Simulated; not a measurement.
Yb vacancy in YbZn

All numbers are calculated (PBEsol, no spin polarisation, no spin-orbit coupling; PAW set soft_2, 420 eV, k-mesh 3×3×3), not measured.

The relaxed host crystal (no gap at this level of theory):

```xyz
2
Lattice="3.5048 0.0000 0.0000 0.0000 3.5048 0.0000 0.0000 0.0000 3.5048" Properties=species:S:1:pos:R:3 pbc="T T T"
Yb    0.0000    0.0000    0.0000
Zn    1.7524    1.7524    1.7524
```

Supercell of 32 atoms, rows of the matrix [[0,2,2],[2,0,2],[2,2,0]] times the cell vectors; Yb vacancy at (0.000, 0.000, 0.000) in fractions of the cell above. Atoms are relaxed at the host's cell, from a start shaken by 0.03 Å near the defect.

Distances from the empty Yb site (Å), by shell of the perfect crystal:

| shell | perfect crystal | relaxed, charge 0 |
| --- | --- | --- |
| 8 Zn | 3.04 | 2.97 (2.95 to 2.98) |
| 6 Yb | 3.50 | 3.48 |

| charge | gap of the cell on the mesh (eV) |
| --- | --- |
| 0 | 0.00 |


Caveats: 4f shell without a U, which puts 4f levels too near the Fermi level; small supercell, so energies and levels can be off by tenths of an eV; one random start near the defect, so other minima are possible.

Wall times, where recorded: PBEsol cell relaxation (2 atoms), 1.6 s; PBEsol single point (32 atoms), 8.7 s; PBEsol relaxation (31 atoms), 3 min. They ran on 8 threads of Intel Xeon 6975P-C (Granite Rapids). This isn't a like-for-like benchmark. The machines were shared, and the program was a development build.
